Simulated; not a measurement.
Structure: a 12-atom cell of TiSi3O8 built on monoclinic HfO2 (relaxed group P2), at its r2SCAN minimum. The symmetry is P2 (No. 3, monoclinic); conventional cell a = 4.219 Å, b = 5.116 Å, c = 4.599 Å, β = 91.9°, 8.27 Å³ an atom. Around Ti lie 6 O at 1.89–2.03 Å; around Si lie 6 O at 1.72–1.84 Å; around Si lie 6 O at 1.77–1.85 Å; around Si lie 6 O at 1.73–1.85 Å; around O lie 2 Si at 1.72–1.81 Å and 1 Ti at 1.89 Å; around O lie 2 Si at 1.78–1.85 Å and 1 Ti at 1.90 Å; around O lie 3 Si at 1.80–1.85 Å; around O lie 2 Si at 1.73–1.77 Å and 1 Ti at 2.03 Å.

```yaml
crystal:
  lattice:
    - [4.58330, 0.07208, 0.36926]
    - [0.07313, 4.21845, 0.00890]
    - [-0.41077, -0.00360, 5.09906]
  atoms:
    - { symbol: Ti, position: [0.25000, 0.50000, 0.67501] }
    - { symbol: Si, position: [0.75000, 0.00000, 0.85333] }
    - { symbol: Si, position: [0.75000, 0.50000, 0.34129] }
    - { symbol: Si, position: [0.25000, 0.00000, 0.15838] }
    - { symbol: O, position: [0.43364, 0.79620, 0.89075] }
    - { symbol: O, position: [0.60237, 0.26366, 0.61127] }
    - { symbol: O, position: [0.57519, 0.23970, 0.11458] }
    - { symbol: O, position: [0.42475, 0.73598, 0.36939] }
    - { symbol: O, position: [0.07525, 0.26402, 0.36939] }
    - { symbol: O, position: [0.92481, 0.76030, 0.11458] }
    - { symbol: O, position: [0.89763, 0.73634, 0.61127] }
    - { symbol: O, position: [0.06636, 0.20380, 0.89075] }
```

4 runs of a PAW code on this cell differ in the functional (and in the settings that go with it). Levels are in eV from each run's valence top; v1 is the last filled band, c1 the first empty one.

Run A, mean stress +8.4 GPa (compression positive):

| point | v2 | v1 | c1 | c2 |
| --- | --- | --- | --- | --- |
| Γ | -0.13 | 0.00 | 2.96 | 3.14 |
| Z | -0.34 | -0.10 | 2.97 | 3.24 |
| D | -0.65 | -0.49 | 2.83 | 3.17 |
| B | -0.47 | -0.31 | 2.65 | 3.01 |

Run B, mean stress 0.0 GPa (compression positive):

| point | v2 | v1 | c1 | c2 |
| --- | --- | --- | --- | --- |
| Γ | -0.13 | 0.00 | 3.35 | 3.51 |
| Z | -0.34 | -0.10 | 3.36 | 3.60 |
| D | -0.66 | -0.50 | 3.23 | 3.54 |
| B | -0.48 | -0.32 | 3.06 | 3.40 |

Run C, mean stress -2.4 GPa (compression positive):

| point | v2 | v1 | c1 | c2 |
| --- | --- | --- | --- | --- |
| Γ | -0.15 | 0.00 | 4.68 | 4.83 |
| Z | -0.36 | -0.11 | 4.69 | 4.93 |
| D | -0.71 | -0.56 | 4.57 | 4.87 |
| B | -0.52 | -0.36 | 4.37 | 4.69 |

Run D, mean stress -2.4 GPa (compression positive):

| point | v2 | v1 | c1 | c2 |
| --- | --- | --- | --- | --- |
| Γ | -0.15 | 0.00 | 5.45 | 5.60 |
| Z | -0.37 | -0.11 | 5.46 | 5.70 |
| D | -0.72 | -0.57 | 5.34 | 5.64 |
| B | -0.53 | -0.37 | 5.14 | 5.46 |

Q: Match the runs to PBE, r2SCAN, HSE06, PBE0.

A: A is PBE, B is r2SCAN, C is HSE06, D is PBE0. In order of the gap: PBE 2.65, r2SCAN 3.06, HSE06 4.37, PBE0 5.14 eV. The stress vanishes for r2SCAN, which relaxed the cell.

Note: simulated data, non-magnetic, for a generated structure that need not be the stable one.

The stress of a hybrid is loosely converged in these runs.

The meshes of the hybrids are coarse, so their gaps aren't converged to the digits shown.

Wall-clock times with 12 atoms in the input: PBE band structure, 9.9 s; r2SCAN single point, 15 s; r2SCAN relaxation, 24 s; PBE0 single point, 72 s; HSE06 single point, 76 s; PBE relaxation, 76 s. They ran on one NVIDIA H100 GPU, with 2 threads of AMD EPYC 7R13 (Zen 3). The times give a sense of scale, and aren't a controlled comparison. The hosts were shared, so the times are rough. The program was a development build.
